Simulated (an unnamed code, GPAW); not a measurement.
# Ballistic transport through a Sb chain with an Au atom on top of one atom, cheap and dear

Aim: T(E), conductance and thermopower of a Sb chain with an Au atom on top of one atom, and what cheaper settings cost in accuracy.

Method: unnamed-code plane waves; Landauer transmission by layers, zero bias, in the first sound run; inputs show where later runs differ, in GPAW 26.7.0 and the unnamed code.

Most raw output is cut from this account.

## Step 1: Starting point

The cell holds 10 atoms: 9 Sb and 1 Au. Its edges and angles: a = 9.000 Å, b = 9.000 Å, c = 24.750 Å, α = 90.0°, β = 90.0°, γ = 90.0°. Regions: left lead, 4 atoms (4 Sb); channel, 2 atoms (1 Sb and 1 Au); right lead, 4 atoms (4 Sb). Vacuum lies along a and b. The structure is stacked along c, and the current runs across the ab planes.

## Step 2: Plane waves, PBE

A plane-wave run comes first: its basis does not favour the atoms, so it serves as the reference for the orbital bases.

Input file input.yaml:

```yaml
crystal:
  lattice:
    - [9.0, 0.0, 0.0]
    - [0.0, 9.0, 0.0]
    - [0.0, 0.0, 24.75]
  atoms:
    - { symbol: Sb, position: [0.5, 0.5, 0.0555555556] }
    - { symbol: Sb, position: [0.5, 0.5, 0.1666666667] }
    - { symbol: Sb, position: [0.5, 0.5, 0.2777777778] }
    - { symbol: Sb, position: [0.5, 0.5, 0.3888888889] }
    - { symbol: Sb, position: [0.5, 0.5, 0.5] }
    - { symbol: Au, position: [0.781211111, 0.5, 0.5] }
    - { symbol: Sb, position: [0.5, 0.5, 0.6111111111] }
    - { symbol: Sb, position: [0.5, 0.5, 0.7222222222] }
    - { symbol: Sb, position: [0.5, 0.5, 0.8333333333] }
    - { symbol: Sb, position: [0.5, 0.5, 0.9444444444] }
kpoints:
  mp_grid: { grid: [1, 1, 3] }
hamiltonian:
  xc: pbe
scf:
  occupations: { method: fermi_dirac, width: 0.1 }
output:
  transmission:
    leads: [[0, 1]]
    e_range: [-3, 3]
    de: 0.075
    kmesh: [1, 1]
    reduced_basis: true
  write_potential: true
  write_density: true
  volumetric_format: npy
```

On the command line:

```console
$ dft run input.yaml --threads 2 --pin off --max-ram 4096MiB --backend cpu --events-out ev --progress --plain --runs-dir out
```

It took 46 min on 2 threads of Arm Neoverse N1, shared host; peak memory 3.1 GiB.

This step gave:

```yaml
free_energy: -71498.5316 eV
smearing_term_ts: 0.2676 eV
symmetry_operations: 4
lead_level: 0 eV from the Fermi level
transmission_at_the_fermi_level_one_spin: 2.280
open_channels_of_the_lead_at_the_fermi_level_one_spin: 3
step_of_the_potential_along_the_lead: 23.4 meV
offset_of_the_lead: 0 Å
```

One spin. The transmission, zone mean by energy, zero at the Fermi level:

| energy (eV) | transmission, zone mean |
| --- | --- |
| -3.00 | 0.446 |
| -2.77 | 0.716 |
| -2.55 | 0.994 |
| -2.40 | 0.995 |
| -2.17 | 0.999 |
| -1.95 | 1.000 |
| -1.73 | 1.000 |
| -1.57 | 2.04 |
| -1.35 | 2.24 |
| -1.12 | 2.32 |
| -0.90 | 2.35 |
| -0.75 | 2.36 |
| -0.53 | 2.38 |
| -0.45 | 2.38 |
| -0.30 | 2.37 |
| -0.07 | 2.31 |
| 0.00 | 2.28 |
| 0.07 | 2.24 |
| 0.30 | 2.08 |
| 0.53 | 2.00 |
| 0.75 | 2.18 |
| 0.90 | 2.40 |
| 1.12 | 2.70 |
| 1.35 | 2.87 |
| 1.57 | 2.94 |
| 1.65 | 2.94 |
| 1.73 | 2.93 |
| 1.95 | 2.45 |
| 2.17 | 0.999 |
| 2.40 | 1.000 |
| 2.55 | 1.000 |
| 2.77 | 1.000 |
| 3.00 | 1.000 |

One spin. Open channels, zone mean against energy, zero at the Fermi level:

| energy (eV) | open channels, zone mean |
| --- | --- |
| -3.0000 | 1 |
| -2.7750 | 1 |
| -2.4750 | 1 |
| -2.2500 | 1 |
| -2.0250 | 1 |
| -1.7250 | 1 |
| -1.5000 | 3 |
| -1.2750 | 3 |
| -0.9750 | 3 |
| -0.7500 | 3 |
| -0.5250 | 3 |
| -0.2250 | 3 |
| 0.0000 | 3 |
| 0.2250 | 3 |
| 0.5250 | 3 |
| 0.7500 | 3 |
| 0.9750 | 3 |
| 1.2750 | 3 |
| 1.5000 | 3 |
| 1.7250 | 3 |
| 2.0250 | 1 |
| 2.2500 | 1 |
| 2.4750 | 1 |
| 2.7750 | 1 |
| 3.0000 | 1 |

Crystal 0, spin -, k parallel (0, 0); distinct values, listed up to 1.5 1/Å. Im kz of the slowest decaying states against energy, zero at the Fermi level:

| energy (eV) | decay 1 (Å⁻¹) | decay 2 (Å⁻¹) | decay 3 (Å⁻¹) | decay 4 (Å⁻¹) |
| --- | --- | --- | --- | --- |
| -3.0000 | 0.571 | 0.572 | 1.33 | 1.44 |
| -2.7750 | 0.524 | 0.524 | 1.31 | 1.42 |
| -2.4750 | 0.452 | 0.452 | 1.27 | 1.39 |
| -2.2500 | 0.389 | 0.389 | 1.25 | 1.37 |
| -2.0250 | 0.312 | 0.312 | 1.23 | 1.35 |
| -1.7250 | 0.156 | 0.158 | 1.19 | 1.32 |
| -1.5000 | 1.17 | 1.29 | 1.37 | 1.37 |
| -1.2750 | 1.14 | 1.27 | 1.35 | 1.35 |
| -0.9750 | 1.11 | 1.24 | 1.32 | 1.32 |
| -0.7500 | 1.08 | 1.21 | 1.30 | 1.30 |
| -0.5250 | 1.05 | 1.19 | 1.27 | 1.28 |
| -0.2250 | 1.01 | 1.15 | 1.24 | 1.25 |
| 0.0000 | 0.979 | 1.13 | 1.22 | 1.22 |
| 0.2250 | 0.948 | 1.10 | 1.19 | 1.20 |
| 0.5250 | 0.905 | 1.06 | 1.16 | 1.17 |
| 0.7500 | 0.870 | 1.03 | 1.13 | 1.15 |
| 0.9750 | 0.835 | 1.01 | 1.10 | 1.12 |
| 1.2750 | 0.785 | 0.965 | 1.06 | 1.09 |
| 1.5000 | 0.746 | 0.933 | 1.04 | 1.06 |
| 1.7250 | 0.704 | 0.900 | 1.01 | 1.03 |
| 2.0250 | 0.0555 | 0.0562 | 0.645 | 0.855 |
| 2.2500 | 0.125 | 0.125 | 0.596 | 0.819 |
| 2.4750 | 0.162 | 0.162 | 0.543 | 0.781 |
| 2.7750 | 0.194 | 0.194 | 0.463 | 0.728 |
| 3.0000 | 0.210 | 0.210 | 0.392 | 0.686 |

Crystal 0, spin -, k parallel (0, 0). Re kz of states that move upwards against energy, zero at the Fermi level:

| energy (eV) | channel 1 (Å⁻¹) | channel 2 (Å⁻¹) | channel 3 (Å⁻¹) |
| --- | --- | --- | --- |
| -3.00 | -0.985 | - | - |
| -2.85 | -0.970 | - | - |
| -2.70 | -0.956 | - | - |
| -2.55 | -0.941 | - | - |
| -2.33 | -0.921 | - | - |
| -2.17 | -0.907 | - | - |
| -2.02 | -0.894 | - | - |
| -1.88 | -0.880 | - | - |
| -1.73 | -0.867 | - | - |
| -1.57 | -0.854 | 0.110 | 0.111 |
| -1.35 | -0.835 | 0.260 | 0.261 |
| -1.20 | -0.823 | 0.325 | 0.325 |
| -1.05 | -0.811 | 0.379 | 0.379 |
| -0.90 | -0.798 | 0.426 | 0.427 |
| -0.75 | -0.786 | 0.470 | 0.470 |
| -0.60 | -0.774 | 0.510 | 0.510 |
| -0.38 | -0.756 | 0.565 | 0.566 |
| -0.23 | -0.744 | 0.600 | 0.600 |
| -0.07 | -0.733 | 0.633 | 0.634 |
| 0.00 | -0.727 | 0.650 | 0.650 |
| 0.07 | -0.721 | 0.665 | 0.666 |
| 0.23 | -0.709 | 0.697 | 0.697 |
| 0.38 | -0.698 | 0.727 | 0.728 |
| 0.60 | -0.681 | 0.772 | 0.772 |
| 0.75 | -0.670 | 0.802 | 0.802 |
| 0.90 | -0.658 | 0.831 | 0.831 |
| 1.05 | -0.647 | 0.861 | 0.861 |
| 1.20 | -0.636 | 0.891 | 0.891 |
| 1.35 | -0.625 | 0.922 | 0.923 |
| 1.57 | -0.609 | 0.973 | 0.973 |
| 1.73 | -0.598 | 1.01 | 1.01 |
| 1.88 | -0.587 | 1.06 | 1.06 |
| 2.02 | -0.576 | - | - |
| 2.17 | -0.565 | - | - |
| 2.33 | -0.554 | - | - |
| 2.55 | -0.538 | - | - |
| 2.70 | -0.528 | - | - |
| 2.85 | -0.517 | - | - |
| 3.00 | -0.506 | - | - |

The electrostatic potential energy of an electron (with the applied field's), less the Fermi level, planar mean oscillates, so the rows of the table below give means over windows of 2.75 Å about each position, cut where the curve ends. Its maxima inside the range that stand out by 2 % of the span (Å: eV): 2.8: 4.50, 5.5: 4.47, 8.2: 4.47, 10.9: 4.21, 13.9: 4.21, 16.5: 4.47, 19.2: 4.47, 22.0: 4.50. Its minima: 1.4: 3.13, 4.1: 3.13, 6.9: 3.10, 9.6: 3.05, 12.4: 0.989, 15.1: 3.05, 17.9: 3.10, 20.6: 3.13, 23.4: 3.13.

Table of electrostatic potential energy of an electron (with the applied field's), less the Fermi level, planar mean by z; means over each step:

z (Å), electrostatic potential energy of an electron (with the applied field's), less the Fermi level, planar mean (eV) and a bar from the least value:
```
     1.38       3.77 ##############################
     4.12       3.77 ##############################
     6.88       3.74 #############################
     9.62       3.67 ###########################
    12.38       2.57 
    15.12       3.67 ###########################
    17.88       3.74 #############################
    20.62       3.77 ##############################
    23.38       3.74 #############################
```

Table of valence density, planar mean by z:

| z (Å) | valence density, planar mean (e/Å³) |
| --- | --- |
| 0.0 | 0.0173 |
| 0.5 | 0.0271 |
| 1.0 | 0.0996 |
| 1.5 | 0.169 |
| 2.0 | 0.0476 |
| 2.5 | 0.0194 |
| 3.0 | 0.0195 |
| 3.5 | 0.0477 |
| 4.0 | 0.169 |
| 4.5 | 0.0997 |
| 5.0 | 0.0271 |
| 5.5 | 0.0172 |
| 6.0 | 0.0269 |
| 6.5 | 0.0995 |
| 7.0 | 0.169 |
| 7.5 | 0.0477 |
| 8.0 | 0.0196 |
| 8.5 | 0.0197 |
| 9.0 | 0.0479 |
| 9.5 | 0.170 |
| 10.0 | 0.100 |
| 10.5 | 0.0282 |
| 11.0 | 0.0226 |
| 11.5 | 0.0562 |
| 12.0 | 0.242 |
| 12.5 | 0.369 |
| 13.0 | 0.122 |
| 13.5 | 0.0316 |
| 14.0 | 0.0219 |
| 14.5 | 0.0482 |
| 15.0 | 0.170 |
| 15.5 | 0.0999 |
| 16.0 | 0.0273 |
| 16.5 | 0.0175 |
| 17.0 | 0.0271 |
| 17.5 | 0.0996 |
| 18.0 | 0.169 |
| 18.5 | 0.0475 |
| 19.0 | 0.0194 |
| 19.5 | 0.0194 |
| 20.0 | 0.0477 |
| 20.5 | 0.169 |
| 21.0 | 0.0997 |
| 21.5 | 0.0271 |
| 22.0 | 0.0172 |
| 22.5 | 0.0270 |
| 23.0 | 0.0996 |
| 23.5 | 0.169 |
| 24.0 | 0.0476 |
| 24.5 | 0.0194 |

T at the Fermi level is 2.28 of 3 open channels a spin, without spin-orbit coupling, which is large for these atoms.

## Step 3: Plane waves at a low cutoff

The cutoff is lowered to see how much of it the transmission needs.

Changes to input.yaml since step 2:

```diff
@@ -32 +32,3 @@
   volumetric_format: npy
+basis:
+  ecutwfc: "250 eV"
```

Elapsed: 2.1 min, on 2 threads; peak memory 1 GiB; 3.8 min of CPU time.

The run finished with changed settings (basis.ecutwfc = "low"); it serves as a test.

The two runs compared:

| quantity | this run | sound run | difference |
| --- | --- | --- | --- |
| free energy (eV) | -71486.85 | -71498.53 | 11.7 |
| smearing term TS (eV) | 0.26628 | 0.26758 | -0.00130 |
| transmission at the Fermi level (one spin) | 2.2781 | 2.2797 | -0.00158 |
| step of the potential along the lead (meV) | 23.3 | 23.4 | -0.1000 |

## Step 4: GPAW, dzp

The script solves lead and junction separately, takes H and S in the orbital basis, and joins semi-infinite leads through their self-energies; the dzp basis is the working standard.

This step: GPAW LCAO, PAW setups; Landauer transmission from Green's functions with principal layers (ASE), zero bias (GPAW 26.7.0).

Input file run.py:

```python
import json
import numpy as np
from ase import Atoms
from ase.transport.calculators import TransportCalculator
from gpaw import GPAW, FermiDirac
from gpaw.lcao.tools import get_lcao_hamiltonian
from scipy.linalg import eigh

# The junction with lead layers at both ends, along the third cell vector
device = Atoms(
    ['Sb', 'Sb', 'Sb', 'Sb', 'Sb', 'Au', 'Sb', 'Sb', 'Sb', 'Sb'],
    positions=[
        [4.50000, 4.50000, 1.37500],
        [4.50000, 4.50000, 4.12500],
        [4.50000, 4.50000, 6.87500],
        [4.50000, 4.50000, 9.62500],
        [4.50000, 4.50000, 12.37500],
        [7.03090, 4.50000, 12.37500],
        [4.50000, 4.50000, 15.12500],
        [4.50000, 4.50000, 17.87500],
        [4.50000, 4.50000, 20.62500],
        [4.50000, 4.50000, 23.37500]],
    cell=[[9.0, 0.0, 0.0], [0.0, 9.0, 0.0], [0.0, 0.0, 24.75]],
    pbc=True)

# One principal layer of the lead: the first 2 atoms of the device
lead = Atoms(
    ['Sb', 'Sb'],
    positions=[
        [4.50000, 4.50000, 1.37500],
        [4.50000, 4.50000, 4.12500]],
    cell=[[9.0, 0.0, 0.0], [0.0, 9.0, 0.0], [0.0, 0.0, 5.5]],
    pbc=True)

settings = dict(mode='lcao', basis='dzp', xc='PBE', h=0.2,
                occupations=FermiDirac(0.1), maxiter=250,
                mixer=dict(beta=0.1, nmaxold=8, weight=100.0),
                convergence=dict(density=0.0001))
energies = np.arange(-3, 3 + 1e-9, 0.075)
eta = 0.0001
n1, n2 = 1, 1
# k and -k transmit alike, so half of the mesh across the current serves
mesh = [(i, j) for i in range(n1) for j in range(n2) if (i, j) <= (-i % n1, -j % n2)]
weights = np.array([1 if (i, j) == (-i % n1, -j % n2) else 2 for i, j in mesh]) / (n1 * n2)

# [... helper functions left out ...]
fermi_lead = ground_state(lead, (1, 1, 20), 'lead.txt')
fermi_device = ground_state(device, (1, 1, 3), 'device.txt')
# [... loop over the mesh left out, but for ...]
        # Shift the lead onto the potential of the device's first layer
        shift = ((H[:, 0, 0] - H0[:, 0, 0]) / S0[0, 0]).real.mean()
# [...]
kT = 8.617333e-5 * 500
bias = [0.1, 0.2, 0.5, 1.0, 1.5, 2.0]
# [... integrals and printing left out ...]
```

On the command line:

```console
$ OMP_NUM_THREADS=1 OPENBLAS_NUM_THREADS=2 python run.py
```

Numbers from this step:

```yaml
conductance: 2.266 G₀
thermopower: 2.267 μV/K
largest_coupling_past_the_next_principal_layer: 7.84e-5 eV
largest_misfit_of_the_first_principal_layer: 0.04111 eV
shift_that_aligns_the_lead: -0.02372 eV
basis_functions_of_the_junction: 222
basis_functions_of_a_principal_layer: 46
transmission_at_the_fermi_level_one_spin: 2.270
```

One spin. The transmission, zone mean by energy, zero at the Fermi level:

| energy (eV) | transmission, zone mean |
| --- | --- |
| -3.00 | 0.485 |
| -2.85 | 0.791 |
| -2.77 | 0.838 |
| -2.70 | 0.804 |
| -2.55 | 0.998 |
| -2.33 | 0.992 |
| -2.17 | 0.999 |
| -2.02 | 0.999 |
| -1.88 | 0.999 |
| -1.73 | 0.999 |
| -1.57 | 2.03 |
| -1.35 | 2.24 |
| -1.20 | 2.29 |
| -1.05 | 2.31 |
| -0.90 | 2.32 |
| -0.75 | 2.34 |
| -0.60 | 2.35 |
| -0.45 | 2.35 |
| -0.38 | 2.35 |
| -0.23 | 2.34 |
| -0.07 | 2.30 |
| 0.00 | 2.27 |
| 0.07 | 2.23 |
| 0.23 | 2.15 |
| 0.38 | 2.06 |
| 0.60 | 2.00 |
| 0.75 | 2.04 |
| 0.90 | 2.17 |
| 1.05 | 2.34 |
| 1.20 | 2.52 |
| 1.35 | 2.67 |
| 1.57 | 2.82 |
| 1.73 | 2.86 |
| 1.88 | 2.80 |
| 2.02 | 0.997 |
| 2.17 | 0.998 |
| 2.33 | 0.999 |
| 2.55 | 0.999 |
| 2.70 | 0.999 |
| 2.85 | 0.999 |
| 3.00 | 0.999 |

Crossings of the lead's bands, unfolded to its shortest repeat. Open channels, zone mean against energy, zero at the Fermi level:

| energy (eV) | open channels, zone mean |
| --- | --- |
| -3.00 | 1 |
| -2.85 | 1 |
| -2.70 | 1 |
| -2.55 | 1 |
| -2.33 | 1 |
| -2.17 | 1 |
| -2.02 | 1 |
| -1.88 | 1 |
| -1.73 | 1 |
| -1.57 | 3 |
| -1.35 | 3 |
| -1.20 | 3 |
| -1.05 | 3 |
| -0.90 | 3 |
| -0.75 | 3 |
| -0.60 | 3 |
| -0.38 | 3 |
| -0.23 | 3 |
| -0.07 | 3 |
| 0.00 | 3 |
| 0.07 | 3 |
| 0.23 | 3 |
| 0.38 | 3 |
| 0.60 | 3 |
| 0.75 | 3 |
| 0.90 | 3 |
| 1.05 | 3 |
| 1.20 | 3 |
| 1.35 | 3 |
| 1.57 | 3 |
| 1.73 | 3 |
| 1.88 | 3 |
| 2.02 | 1 |
| 2.17 | 1 |
| 2.33 | 1 |
| 2.55 | 1 |
| 2.70 | 1 |
| 2.85 | 1 |
| 3.00 | 1 |

Not self-consistent under bias; the bias window is split evenly. Table of current through one cell, from the zero-bias transmission by bias:

| bias (V) | current through one cell, from the zero-bias transmission (μA) |
| --- | --- |
| 0.100 | 17.6 |
| 0.200 | 35.1 |
| 0.500 | 87.4 |
| 1.000 | 173 |
| 1.500 | 258 |
| 2.000 | 344 |

Table of transmission of the three most open eigenchannels by energy, zero at the Fermi level:

| energy (eV) | channel 1 | channel 2 | channel 3 |
| --- | --- | --- | --- |
| -3.00 | 0.485 | 6.6e-12 | 0 |
| -2.85 | 0.791 | 6.6e-12 | 0 |
| -2.70 | 0.804 | 6.5e-12 | 0 |
| -2.55 | 0.998 | 6.4e-12 | 0 |
| -2.33 | 0.992 | 6.2e-12 | 0 |
| -2.17 | 0.999 | 6.3e-12 | 0 |
| -2.02 | 0.999 | 6.2e-12 | 0 |
| -1.88 | 0.999 | 6.1e-12 | 0 |
| -1.73 | 0.999 | 5.0e-11 | 1.6e-11 |
| -1.57 | 1.000 | 0.993 | 0.0371 |
| -1.35 | 1.000 | 0.996 | 0.243 |
| -1.20 | 1.000 | 0.996 | 0.296 |
| -1.05 | 1.000 | 0.998 | 0.315 |
| -0.90 | 1.000 | 0.998 | 0.326 |
| -0.75 | 1.000 | 0.997 | 0.339 |
| -0.60 | 1.000 | 0.996 | 0.351 |
| -0.38 | 1.000 | 0.997 | 0.355 |
| -0.23 | 1.000 | 0.998 | 0.339 |
| -0.07 | 1.000 | 0.999 | 0.300 |
| 0.00 | 1.000 | 0.999 | 0.271 |
| 0.07 | 1.000 | 0.999 | 0.236 |
| 0.23 | 1.000 | 0.999 | 0.152 |
| 0.38 | 1.000 | 0.999 | 0.0647 |
| 0.60 | 1.000 | 0.999 | 1.9e-4 |
| 0.75 | 1.000 | 0.998 | 0.0469 |
| 0.90 | 1.000 | 0.997 | 0.171 |
| 1.05 | 1.000 | 0.994 | 0.345 |
| 1.20 | 1.000 | 0.989 | 0.530 |
| 1.35 | 1.000 | 0.981 | 0.692 |
| 1.57 | 0.999 | 0.960 | 0.864 |
| 1.73 | 0.999 | 0.932 | 0.929 |
| 1.88 | 0.995 | 0.959 | 0.845 |
| 2.02 | 0.997 | 2.2e-8 | 1.1e-8 |
| 2.17 | 0.998 | 9.2e-11 | 7.1e-11 |
| 2.33 | 0.999 | 4.9e-12 | 4.3e-12 |
| 2.55 | 0.999 | 3.4e-12 | 0 |
| 2.70 | 0.999 | 3.3e-12 | 0 |
| 2.85 | 0.999 | 3.2e-12 | 0 |
| 3.00 | 0.999 | 3.0e-12 | 0 |

At the Fermi level T is 2.27 against 2.28 in plane waves. Couplings past the next layer reach 7.8e-5 eV, small enough to drop; the matrix elements of the cell's first layer differ from the bulk lead's by up to 0.041 eV. That layer keeps its own values in the calculation, and only beyond it is the lead taken as perfect. The Fermi levels of lead and junction count from different zeros of potential, one for each periodic cell; with both set to zero, the small remaining shift is what aligns them. Without spin-orbit coupling, which is large for these atoms, channel counts and T are those of the scalar-relativistic bands. By hand: G = 2.266 × 77.48 μS = 176 μS, a resistance of 5.70 kΩ; at 0.1 V a linear junction would pass 17.6 μA, and the integral over the bias window gives 17.6 μA. Mott's formula, S = -(π²/3)(k_B²T/e) d ln T/dE, has the prefactor 12.2 μV/K·eV at 500 K; T = 2.299 at -0.075 eV and 2.235 at 0.075 eV give a slope of -0.188 per eV and S = 2.30 μV/K, beside 2.27 μV/K from the thermal integral, which interpolates the same grid.

(Part 1 of 2 ends here.)

[Logs are printed without paths, hosts, clocks, repeated set-up lines and the standing remarks that a program may print on its own settings, such as how far it seeks lower states.]

[Hosts, paths, dates, database ids (printed as entryN), source tags and the programs' standing remarks are cut or masked in the printed files.]
